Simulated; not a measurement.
ZrO$_{2}$, DFT, PBE, all-electron LAPW, scalar-relativistic, run on 1 thread of AMD EPYC 7B13 (Zen 3) on a shared host.

The cell was built from the CdI2 type and relaxed in the same program, and has space group P-3m1; it needn't be a known or the stable phase.

Command: `dft run input.yaml --threads 1 --pin off --max-ram 4096MiB --backend cpu --events-out ev --progress --plain --runs-dir out`

```yaml
crystal:
  lattice:
    - [3.2769601303, 0.0, 0.0]
    - [-1.6384800652, 2.83793072, 0.0]
    - [0.0, 0.0, 5.5977425721]
  atoms:
    - { symbol: Zr, position: [0.0, 0.0, 0.0] }
    - { symbol: O, position: [0.3333333333, 0.6666666667, 0.1721948386] }
    - { symbol: O, position: [0.6666666667, 0.3333333333, 0.8278051614] }
kpoints:
  mp_grid: { grid: [13, 13, 7] }
scf:
  occupations: { method: gaussian, width: 0.05 }
hamiltonian:
  xc: pbe
  pseudopotentials: { kind: all_electron, lapw: { basis_error: 0.001 } }
output:
  forces: true
  stress: true
  eigenvalues: true
```

Q: How large is the problem that the program sets up?

A: 126 irreducible k-points, 713 plane waves at Γ, 28 bands.

Q: About how long does it take, and how much memory does it use?

A: 44 s of wall time for 10 SCF iterations, with a peak of 0.72 GiB. Times on shared machines scatter by tens of per cent.
